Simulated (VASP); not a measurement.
Wanted: the native input for a VASP 6.6.1 run.

| Property | Result |
| --- | --- |
| Task | relaxation of cell and atoms |
| Functional | PBE |
| Potentials or basis | VASP PAW PBE potentials, release 64 (Cs_sv, I) |
| Cutoff | 600 eV |
| k mesh | 6 × 6 × 6 |
| Occupations | gaussian, width 0.1 eV |
| Spin | no spin polarisation |
| Dipole correction | no |
| Further INCAR settings | ALGO = Fast; EDIFF = 1e-06; IBRION = 2; EDIFFG = -0.01; NSW = 100; ISIF = 3 |

The structure of CsI4 lies in POSCAR:

```
CsI4
1.0
    0.0000000000      5.0384840364      5.0384840364
    5.0384840364      0.0000000000      5.0384840364
    5.0384840364      5.0384840364      0.0000000000
Cs I
1 4
Direct
    0.2500000000      0.2500000000      0.2500000000
    0.8748597384      0.3754207849      0.8748597384
    0.8748597384      0.8748597384      0.8748597384
    0.3754207849      0.8748597384      0.8748597384
    0.8748597384      0.8748597384      0.3754207849
```

The cell was built by a generator and needn't be a form met in nature.

The cell isn't the ideal one: random cell by space group and Wyckoff sites (F-43m, No. 216).

The input as run:

INCAR

```
SYSTEM = CsI4
PREC     = Accurate       ! precision mode
ENCUT    = 600            ! plane-wave cutoff, eV
EDIFF    = 1E-6           ! SCF threshold, eV
ISMEAR   = 0              ! smearing method
SIGMA    = 0.1            ! smearing width, eV
LREAL    = .False.        ! projectors in reciprocal space
LASPH    = .True.         ! aspherical terms in the spheres
NELM     = 100            ! most SCF steps
ALGO     = Fast           ! electronic algorithm
ISIF     = 3              ! what is computed and relaxed
LWAVE    = .False.        ! write WAVECAR
LCHARG   = .False.        ! write CHGCAR
GGA      = PE             ! functional
IBRION   = 2              ! ionic algorithm
NSW      = 100            ! ionic steps
EDIFFG   = -0.01          ! ionic threshold
```

KPOINTS

```
regular mesh
0
Gamma
  6 6 6
  0 0 0
```

Potentials or basis: VASP PAW PBE potentials, release 64 (Cs_sv, I).

Run with:

```sh
$ cat potpaw_PBE.64/Cs_sv/POTCAR potpaw_PBE.64/I/POTCAR > POTCAR
$ mpirun -np 1 vasp_std > vasp.out
```

Results of the run:

The relaxed volume is 53.00 Å³/atom and the relaxed cell is a = 7.210 Å, b = 7.210 Å, c = 7.210 Å, α = 60.00°, β = 60.00°, γ = 60.00°. The space group after relaxing (to 0.05 Å) is F-43m (No. 216) and the energy gained by relaxing is 2.7 meV/atom. The ionic steps are 3, the pressure after relaxing is 0.0 GPa and the largest force after relaxing is 0.003 eV/Å. The band gap on the k mesh is none (metal or under the smearing width).

Caveat: an odd number of electrons without spin polarisation forces a metal; a magnetic or distorted state may lie lower.

Run time: 4.1 min on 1 thread of AMD EPYC 9R45 (Zen 5), with other jobs on the host, peak memory 0.5 GiB.
